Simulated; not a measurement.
These are results of DFT PBE, scalar-relativistic, plane waves, PAW, not measurements. Settings: cutoff 420 eV, Γ-centred meshes spaced at most about 0.3 Å⁻¹, and about 0.25 Å⁻¹ or finer for metals (2π included), Gaussian smearing. Spin is collinear in cells that carry moments; the others ran without spin or lost their moments.

These are static total energies at zero pressure.

Two forms of V2MoSe6 were relaxed alike.

A. (no moments)

Space group P-31m (No. 162). a = 5.748 Å, b = 5.748 Å, c = 7.318 Å, α = 90.00°, β = 90.00°, γ = 120.00°
| atom | site | symmetry | x | y | z |
| --- | --- | --- | --- | --- | --- |
| V | 2c | 3.2 | 0.3333 | 0.6667 | 0.0000 |
| Mo | 1a | -3.m | 0.0000 | 0.0000 | 0.0000 |
| Se | 6k | ..m | 0.3416 | 0.0000 | 0.2215 |

B. (parallel moments up to 0.6 μB)

Space group P-3m1 (No. 164). a = 3.329 Å, b = 3.329 Å, c = 21.275 Å, α = 90.00°, β = 90.00°, γ = 120.00°
```
atom  site  symmetry       x       y       z
   V    2c       3m.  0.0000  0.0000  0.3349
  Mo    1a      -3m.  0.0000  0.0000  0.0000
  Se    2d       3m.  0.3333  0.6667  0.0798
  Se    2d       3m.  0.3333  0.6667  0.4092
  Se    2d       3m.  0.3333  0.6667  0.7395
```

**Question.** Which placement of the atoms is lower in energy, and by how much?

**Answer.** They are level within the accuracy (3 meV/atom apart, with A the lower in these runs). The two share one framework of sites and differ in which element sits where. A has space group P-31m (No. 162), 23.3 Å³/atom and no gap on its mesh; B has space group P-3m1 (No. 164), 22.7 Å³/atom and no gap. Counting Se atoms around Mo and V (those within 1.25 times the shortest such distance or 1.15 times the sum of covalent radii, 1.27 where that leaves under three), A and B both have V 6, Mo 6. Their magnetic states differ too. In A, V has 6 Se at 2.49 Å, 3 V at 3.32 Å and 3 Mo at 3.32 Å; Mo is surrounded by 6 Se at 2.55 Å and 6 V at 3.32 Å; Se has 2 V at 2.49 Å and 1 Mo at 2.55 Å. In B, V is surrounded by 6 Se at 2.49 Å; Mo has 6 Se at 2.56 Å; around Se on its first site lie 3 Mo at 2.56 Å; 2 more sites not described. Both come from invented guesses. The lowest form computed isn't among them: it has space group P-6m2 (No. 187), 27.8 Å³/atom and lies 86 meV/atom below the best shown.

For metals, differences of a few meV/atom aren't resolved. No dispersion correction is applied, so the spacing and binding between layers, chains or molecules are poorly described (P-31m, P-3m1), and this can change margins and order among such cells. No Hubbard U is applied to the 3d shell of V. Another magnetic order may lie lower. Cells relaxed within their symmetry can be saddle points.
